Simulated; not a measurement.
N started on a S site in zincblende ZnS, 64 atoms, charge −1

All numbers come from an electronic-structure code (PAW, plane waves, no spin–orbit coupling) at the single k point (¼, ¼, ¼) without its symmetry partners. The atoms were relaxed with PBEsol in a fixed cell; other functionals are single points on those atoms unless said otherwise. The valence top and gap of the host come from its small cell on a dense mesh, with the band extrema sought between the mesh points, lined up by the mean potential, PBEsol gap 2.09 eV, HSE06 gap 3.46 eV. The charge correction uses an assumed dielectric constant of 8.3.

Relaxed structure:

```cif
data_structure
_symmetry_space_group_name_H-M 'P 1'
_symmetry_Int_Tables_number 1
_cell_length_a 10.7125
_cell_length_b 10.7125
_cell_length_c 10.7125
_cell_angle_alpha 90.000
_cell_angle_beta 90.000
_cell_angle_gamma 90.000
_cell_volume 1229.35
loop_
_atom_site_label
_atom_site_type_symbol
_atom_site_fract_x
_atom_site_fract_y
_atom_site_fract_z
_atom_site_occupancy
Zn1 Zn 0.99987 0.99931 0.99980 1
Zn2 Zn 0.99779 0.99729 0.50178 1
Zn3 Zn 0.99787 0.50130 0.99776 1
Zn4 Zn 0.99816 0.50002 0.50049 1
Zn5 Zn 0.50181 0.99734 0.99780 1
Zn6 Zn 0.50053 0.99750 0.50049 1
Zn7 Zn 0.50062 0.50005 0.99806 1
Zn8 Zn 0.52030 0.51963 0.52021 1
Zn9 Zn 0.25072 0.25020 0.99989 1
Zn10 Zn 0.25274 0.25222 0.50191 1
Zn11 Zn 0.25270 0.74834 0.99780 1
Zn12 Zn 0.25249 0.74954 0.50050 1
Zn13 Zn 0.74885 0.25213 0.99777 1
Zn14 Zn 0.75010 0.25185 0.50053 1
Zn15 Zn 0.74996 0.74939 0.99780 1
Zn16 Zn 0.73038 0.72971 0.52019 1
Zn17 Zn 0.25071 0.99942 0.25070 1
Zn18 Zn 0.25268 0.99727 0.74870 1
Zn19 Zn 0.25283 0.50150 0.25274 1
Zn20 Zn 0.25247 0.50002 0.75002 1
Zn21 Zn 0.74874 0.99728 0.25262 1
Zn22 Zn 0.74993 0.99728 0.74990 1
Zn23 Zn 0.75013 0.50001 0.25237 1
Zn24 Zn 0.73031 0.51970 0.73026 1
Zn25 Zn 0.99996 0.25018 0.25069 1
Zn26 Zn 0.99781 0.25214 0.74874 1
Zn27 Zn 0.99787 0.74831 0.25260 1
Zn28 Zn 0.99789 0.74941 0.74986 1
Zn29 Zn 0.50191 0.25222 0.25271 1
Zn30 Zn 0.50060 0.25186 0.74999 1
Zn31 Zn 0.50057 0.74955 0.25244 1
Zn32 Zn 0.52027 0.72968 0.73030 1
S1 S 0.12505 0.12446 0.12499 1
S2 S 0.12497 0.12440 0.62502 1
S3 S 0.12505 0.62449 0.12497 1
S4 S 0.12507 0.62445 0.62504 1
S5 S 0.62506 0.12446 0.12497 1
S6 S 0.62507 0.12438 0.62501 1
S7 S 0.62509 0.62448 0.12504 1
S8 S 0.37558 0.37503 0.12517 1
S9 S 0.37934 0.37867 0.62354 1
S10 S 0.37554 0.87405 0.12499 1
S11 S 0.37932 0.87024 0.62678 1
S12 S 0.87465 0.37491 0.12485 1
S13 S 0.87092 0.37867 0.62666 1
S14 S 0.87446 0.87388 0.12497 1
S15 S 0.87062 0.86999 0.62306 1
S16 S 0.37557 0.12464 0.37555 1
S17 S 0.37549 0.12436 0.87454 1
S18 S 0.37945 0.62290 0.37939 1
S19 S 0.37922 0.62608 0.87098 1
S20 S 0.87460 0.12434 0.37544 1
S21 S 0.87448 0.12438 0.87441 1
S22 S 0.87103 0.62608 0.37916 1
S23 S 0.87064 0.62245 0.87060 1
S24 S 0.12528 0.37499 0.37549 1
S25 S 0.12495 0.37493 0.87452 1
S26 S 0.12498 0.87401 0.37554 1
S27 S 0.12500 0.87387 0.87443 1
S28 S 0.62365 0.37866 0.37925 1
S29 S 0.62668 0.37865 0.87089 1
S30 S 0.62678 0.87026 0.37928 1
S31 S 0.62305 0.87004 0.87068 1
N1 N 0.62522 0.62453 0.62513 1
```

Chemical potentials μ are those of reference phases of the elements at zero temperature by the same functional (the usual solids, diamond for C, grey Sn, and the molecules H2, N2, O2, F2, Cl2, Br2 and S8).

```csv
functional,E(defect) − E(host) − Σ nμ + q·E_VBM (eV),monopole (eV),alignment (eV),formation energy at E_F = VBM (eV),moment (μB),"wall time, shared host"
PBEsol,3.03,0.23,-0.01,3.25,0 (no spin),91 s on 8 threads of Neoverse-V1 (relaxation)
```

**Question.** Estimate the formation energy and moment that HSE06 gives on these atoms.

**Answer.** 4.08 eV at E_F = VBM (3.85 eV before the monopole term 0.23 eV and the alignment 0.00 eV), moment 0 (no spin).

**Question.** How does the monopole term follow by hand for this cubic cell?

**Answer.** q²·α·e²/(4πε₀)/(2εL) with the Madelung constant α = 2.837 and e²/4πε₀ = 14.40 eV·Å: 1 × 2.837 × 14.40 / (2 × 8.3 × 10.713) = 0.23 eV.

HSE06 one-electron levels near the gap (the ten most localised at most), from the host's valence top, not corrected for the charge's images:

| level (eV) | spin | filling | atoms sharing it | element of the atom with most weight |
| --- | --- | --- | --- | --- |
| -0.21 | both | 2.00 | 39.2 | spread |
| -0.20 | both | 2.00 | 39.2 | spread |

All elements are taken at their own reference at once; growth conditions shift these energies, within the limits that competing phases set.

One k point and a cell of this size can leave errors of several tenths of an eV in such numbers.
